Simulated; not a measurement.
## Structure search for CsSc2

Method: DFT PBE, scalar-relativistic, plane waves, PAW. All cells share a 420 eV cutoff and Γ-centred k meshes spaced at most about 0.3 Å⁻¹ (about 0.25 or finer for metals, 2π included). No spin polarisation.

Formation energies are uncorrected and refer to the elements' standard structures at the same level.

These are static total energies at zero pressure. The comparison covers the computed candidates alone.

Invented guesses were relaxed alike, and ends that match in structure were merged. ΔE counts from the first row. Coordination counts all near atoms (those within 1.25 times the shortest distance at each site; a plus sign parts nearer from farther groups). The ends were matched against large subsets of the Crystallography Open Database and the Materials Project, so a missing match doesn't prove that a structure is unreported.

```json
{"#": "1", "reached from": "MoSi2 (C11b) type (I4/mmm)", "type and space group": "I4/mmm (No. 139)", "atoms": "3", "Å³/atom": "37.5", "coordination": "Cs 4+8, Sc 4+4", "ΔE (meV/atom)": "0", "gap on mesh (eV)": "0.00", "in databases": "no match"}
{"#": "2", "reached from": "AlB2 type (P6/mmm)", "type and space group": "P6/mmm (No. 191)", "atoms": "3", "Å³/atom": "35.5", "coordination": "Cs 2+12, Sc 5+6", "ΔE (meV/atom)": "368", "gap on mesh (eV)": "0.00", "in databases": "no match"}
{"#": "3", "reached from": "SrCl2 type (Fm-3m)", "type and space group": "fluorite, Fm-3m (No. 225)", "atoms": "3", "Å³/atom": "34.6", "coordination": "Cs 8, Sc 4+6", "ΔE (meV/atom)": "914", "gap on mesh (eV)": "0.00", "in databases": "no match"}
```

The lowest: Space group I4/mmm (No. 139), tetragonal, a = 3.538 Å, c = 17.996 Å. Cs is surrounded by 4 Cs at 3.54 Å, 8 Sc at 4.33 Å and 4 Cs at 5.00 Å; Sc has 4 Sc at 3.16 Å, 4 Sc at 3.54 Å and 4 Cs at 4.33 Å. Its energy over the elements is +0.59 eV/atom. It can't be a ground state, since the elements alone are lower. An observed structure of this formula, if there is one, may be missing.

```cif
data_structure
_symmetry_space_group_name_H-M 'I4/mmm'
_symmetry_Int_Tables_number 139
_cell_length_a 3.5375
_cell_length_b 3.5375
_cell_length_c 17.9965
_cell_angle_alpha 90.000
_cell_angle_beta 90.000
_cell_angle_gamma 90.000
_cell_volume 225.21
loop_
_atom_site_label
_atom_site_type_symbol
_atom_site_symmetry_multiplicity
_atom_site_Wyckoff_symbol
_atom_site_fract_x
_atom_site_fract_y
_atom_site_fract_z
_atom_site_occupancy
Cs1 Cs 2 a 0.00000 0.00000 0.00000 1
Sc1 Sc 4 e 0.50000 0.50000 0.19642 1
```

The second: Space group P6/mmm (No. 191), hexagonal, a = 6.061 Å, c = 3.348 Å. Cs has 2 Cs at 3.35 Å and 12 Sc at 3.88 Å; Sc is surrounded by 5 Sc at 3.35–3.50 Å and 6 Cs at 3.88 Å. Counting all near atoms, the first has Cs 4+8, Sc 4+4 and the second has Cs 2+12, Sc 5+6. Cells relaxed within their symmetry can be saddle points.

```yaml
crystal:
  lattice:
    - [6.06098, 0.00000, 0.00000]
    - [-3.03049, 5.24897, 0.00000]
    - [0.00000, 0.00000, 3.34816]
  atoms:
    - { symbol: Cs, position: [0.00000, 0.00000, 0.00000] }
    - { symbol: Sc, position: [0.33333, 0.66667, 0.50000] }
    - { symbol: Sc, position: [0.66667, 0.33333, 0.50000] }
```

Some candidate types were left out of the draw beforehand, so a known form may be missing.
